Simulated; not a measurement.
Input

```yaml
crystal:
  lattice:
    - [2.447550451, 0.0, 0.0]
    - [-1.2237752255, 2.1196408676, 0.0]
    - [0.0, 0.0, 4.0143868579]
  atoms:
    - { symbol: Ni, position: [0.3333333333, 0.6666666667, 0.25], spin: 0.663 }
    - { symbol: Ni, position: [0.6666666667, 0.3333333333, 0.75], spin: 0.663 }
hamiltonian:
  xc: pbesol
  pseudopotentials:
    kind: paw
    paw:
      Ni: "pseudopotentials/Ni.paw"
basis:
  ecutwfc: 420
  fft_grid_basis: typed
kpoints:
  mp_grid: { grid: [24, 24, 13], shift: [0, 0, 0] }
magnetization:
  spin_polarized: true
scf:
  occupations: { method: fermi_dirac, width: 0.05 }
```

Output

```
Warning: the record states the generating functional pbe (its physics header spells it `PBE`), which answers neither for hamiltonian.xc's functional nor for the pbesol family's — results may be inconsistent (PPs are generated against a specific XC)
Engine: dft, aarch64-unknown-linux-gnu
Pseudopotentials: kind: paw
Pseudopotential: Ni, paw, valence charge 18, recommended cutoff 420 eV (normal) 
Functional definition: PBEsol
  exchange = pbesol_x
  correlation = pbesol_c
Crystal: 2 atoms, lattice volume = 20.826 Å³
Basis set: ecut = 420 eV, 391 PW (Γ)
Bands: 23, of which v1, the nominal top of the filled ones, is band 18 counted from 1 (17 counted from 0)
Symmetry: 24 space group operations
Space group: P63/mmc (ITA 194), of the structure as read, at distance tolerance 2.8e-5 Å
Magnetic group: BNS 194.263 (UNI 1493), of the structure as read, at distance tolerance 2.8e-5 Å
k-points: 427 of 7488
Non-local potential: Ni, projectors of the file, l = 0: 3, l = 1: 2, l = 2: 3, l = 3: 1
PAW form: soft (Blöchl's): semilocal exchange-correlation on the pseudo side does not see the compensation charge
PAW frozen core: Ni, regenerated for the run's functional, and the local potential with it (the file was generated under x = pbe(κ = 0.804, μ = 0.2195149727645171), c = pbe(β = 0.06672455060314922))
PAW one-centre angular grid: Ni, 590 points (default); XC on 64 Gauss nodes
Initial density: superposition of atomic densities (chi_scale 0.1, normalization cell)
Starting moments: Σ|m| = 1.326 μB on 2 of 2 sites
Initial wavefunctions: pseudopotential atomic-orbital guess
Functional: x = pbesol(κ = 0.804, μ = 0.12345679012345678), c = pbesol(β = 0.046)
SCF iter   1: F=—  HF=-11608.606222 eV  |F-HF|=—  |Δ(HF+E_count)|=         —  Δρ=1.12e-1 (↑1.54e-2 ↓1.12e-1)  dr2=1.85e0  dr2_m=5.28e-1  M=1.732 μB ∫|m|=1.811 μB  β_m=0.30  ethr=3.10e-3  ⟨swp⟩=5.1  Hψ=72736  notcnv=0
Mixer restart at iter 1: flushing history
SCF iter   2: F=—  HF=-11608.092427 eV  |F-HF|=—  |Δ(HF+E_count)|=   5.14e-1  Δρ=3.13e-2 (↑3.13e-2 ↓2.53e-2)  dr2=2.59e-2  dr2_m=1.36e-1  M=1.579 μB ∫|m|=1.677 μB  β_m=0.33  ethr=3.10e-3  ⟨swp⟩=2.5  Hψ=37129  notcnv=0  defer=128
SCF iter   3: F=—  HF=-11608.811143 eV  |F-HF|=—  |Δ(HF+E_count)|=   7.19e-1  Δρ=1.97e-2 (↑1.97e-2 ↓4.93e-3)  dr2=2.91e-2  dr2_m=1.92e-2  M=1.468 μB ∫|m|=1.587 μB  β_m=0.49  ethr=7.20e-5  ⟨swp⟩=2.1  Hψ=36099  notcnv=0  defer=128
SCF iter   4: F=—  HF=-11609.530586 eV  |F-HF|=—  |Δ(HF+E_count)|=   7.19e-1  Δρ=1.86e-2 (↑1.70e-2 ↓1.86e-2)  dr2=1.36e-1  dr2_m=1.13e-3  M=1.361 μB ∫|m|=1.500 μB  β_m=0.46  ethr=7.20e-5  ⟨swp⟩=2.2  Hψ=32704  notcnv=0  defer=128
SCF iter   5: F=—  HF=-11609.825120 eV  |F-HF|=—  |Δ(HF+E_count)|=   2.95e-1  Δρ=3.96e-3 (↑1.30e-3 ↓3.96e-3)  dr2=3.14e-3  dr2_m=4.80e-4  M=1.334 μB ∫|m|=1.479 μB  β_m=0.57  ethr=7.20e-5  ⟨swp⟩=2.8  Hψ=40658  notcnv=0  defer=128
SCF iter   6: F=—  HF=-11609.896652 eV  |F-HF|=—  |Δ(HF+E_count)|=   7.15e-2  Δρ=1.68e-3 (↑6.82e-4 ↓1.68e-3)  dr2=4.82e-4  dr2_m=1.30e-4  M=1.295 μB ∫|m|=1.447 μB  β_m=0.78  ethr=8.73e-6  ⟨swp⟩=2.3  Hψ=35497  notcnv=0  defer=159
SCF iter   7: F=—  HF=-11609.907819 eV  |F-HF|=—  |Δ(HF+E_count)|=   1.12e-2  Δρ=1.70e-3 (↑4.54e-4 ↓1.70e-3)  dr2=4.72e-4  dr2_m=1.13e-4  M=1.282 μB ∫|m|=1.436 μB  β_m=0.89  ethr=1.34e-6  ⟨swp⟩=2.0  Hψ=30615  notcnv=0  defer=164
SCF iter   8: F=—  HF=-11609.909673 eV  |F-HF|=—  |Δ(HF+E_count)|=   1.85e-3  Δρ=4.98e-4 (↑1.21e-4 ↓4.98e-4)  dr2=2.34e-5  dr2_m=1.60e-5  M=1.276 μB ∫|m|=1.430 μB  β_m=0.95  ethr=1.31e-6  ⟨swp⟩=2.0  Hψ=28317  notcnv=0  defer=164
SCF iter   9: F=—  HF=-11609.909730 eV  |F-HF|=—  |Δ(HF+E_count)|=   5.77e-5  Δρ=5.86e-5 (↑5.57e-5 ↓5.86e-5)  dr2=1.31e-8  dr2_m=6.05e-7  M=1.275 μB ∫|m|=1.429 μB  β_m=0.87  ethr=6.50e-8  ⟨swp⟩=2.2  Hψ=29690  notcnv=0  defer=164
SCF iter  10: F=—  HF=-11609.909730 eV  |F-HF|=—  |Δ(HF+E_count)|=   3.76e-8  Δρ=3.69e-5 (↑1.48e-5 ↓3.69e-5)  dr2=3.17e-7  dr2_m=2.90e-8  M=1.275 μB ∫|m|=1.429 μB  β_m=0.82  ethr=3.64e-11  ⟨swp⟩=2.7  Hψ=36886  notcnv=0  defer=164
SCF iter  11: F=—  HF=-11609.909730 eV  |F-HF|=—  |Δ(HF+E_count)|=   1.11e-7  Δρ=3.75e-6 (↑1.42e-6 ↓3.75e-6)  dr2=3.14e-9  dr2_m=4.00e-10  M=1.275 μB ∫|m|=1.429 μB  β_m=0.89  ethr=3.64e-11  ⟨swp⟩=2.1  Hψ=35709  notcnv=0  defer=164
SCF iter  12: F=-11609.909730 eV  HF=-11609.909730 eV  |F-HF|=3.60e-10  |Δ(HF+E_count)|=   2.40e-9  Δρ=1.45e-6 (↑5.63e-7 ↓1.45e-6)  dr2=4.88e-10  dr2_m=4.38e-11  M=1.275 μB ∫|m|=1.429 μB  ethr=8.72e-12  ⟨swp⟩=1.7  Hψ=52288  notcnv=0
SCF 1 converged in 12 iterations: F = -11609.909730 eV  dr2 = 4.88e-10
SCF converged after 12 iterations
Magnetization: 1.2751 μB (18.6375 up, 17.3625 down)
Absolute magnetization: 1.4304 μB (∫|ρ↑−ρ↓|, with the PAW one-centre terms)
Spin contamination: 0.0114 ħ² per cell (⟨S²⟩ above its minimum at these occupations)
Per-site moments (μB) at R_I (Å): [(0.6711935717704955, 1.0096145610351042), (0.6711935717704954, 1.0096145610351042)]
Free energy (F): -11609.909730 eV
Harris-Foulkes:  -11609.909730 eV  (|F-HF|=3.60e-10)
Internal energy: -11609.876248 eV  (E = F + TS)
E sigma→0 (E₀):  -11609.892989 eV
Entropy (-TS):   -0.033483 eV (-16.741 meV/atom)
Fermi energy:    19.049289 eV
--- Per-component energies (eV) ---
  E_band       = -538.463416
  E_kinetic    = 566.358971
  E_local      = -6726.737603  (includes V_loc(G=0)·N_el)
  E_nonlocal   = 1271.941522
  E_hartree    = 2806.888214
  E_xc         = -169.721984
  E_vxc        = -219.675891  (∫ρ·V_xc dr)
  E_paw        = -3188.441818  (= ΣΔE_a)
  E_vpaw       = -1044.130195  (= ΣTr[D̂ρ^β])
  E_aug_tail   = 0.000993  (compensation charges beyond the density's cutoff)
  E_ewald      = -6170.559119
  E_core_change = 0.394578  (= ΣΔE_core)
  E_smearing   = -0.033483  (= −TS)
  E_closure    = 0.000000  (closes the sum)
  Σ components = -11609.909730   (vs F -11609.909730, Δ=0.00e0)
```

The run behind this (2 atoms in its input) took 14 s on 2 threads (processor not recorded). The program was a development build.
